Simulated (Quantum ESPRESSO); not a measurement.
**AlRu: single point with PBE**

The system is AlRu.

```xyz
2
Lattice="2.8507 0.0000 0.0000 0.0000 2.8507 0.0000 0.0000 0.0000 3.8660" Properties=species:S:1:pos:R:3 pbc="T T T"
Al    1.4254    1.4254    1.9330
Ru    0.0000    0.0000    0.0000
```

The cell was built by a generator and needn't be a form met in nature.

| Property | Result |
| --- | --- |
| Program | Quantum ESPRESSO 7.5 |
| Task | single point |
| Functional | PBE |
| Potentials or basis | SSSP 1.3 efficiency PBE |
| Cutoff | 816 eV |
| Density cutoff | 5987 eV |
| k mesh | 9 × 9 × 7 |
| Occupations | fermi-dirac, width 0.05 eV |
| Spin | no spin polarisation |
| Mixing beta | 0.5 |
| Most SCF iterations | 120 |
| SCF threshold | 4e-10 Ry |

```
Pressure               : -17.2 GPa
Band gap on the k mesh : none (metal or under the smearing width)
```

Stress tensor (GPa, compression positive):
```
-13.10   0.00   0.00
  0.00 -13.10   0.00
  0.00   0.00 -25.50
```

Levels at points of the mesh, in eV from the Fermi level:
| k point | band 7 | band 8 | band 9 | band 10 | band 11 | band 12 | band 13 | band 14 |
| --- | --- | --- | --- | --- | --- | --- | --- | --- |
| (0.00, 0.00, 0.00) | -3.17 | -0.06 | -0.06 | 0.60 | 0.93 | 6.77 | 8.12 | 8.12 |

Run time: 35 s on 1 thread of Arm Neoverse V1 (shared host), peak memory 0.17 GiB.

Caveat: so large a pressure means that the cell lies far from this level's equilibrium, or that cutoff or potentials fall short.
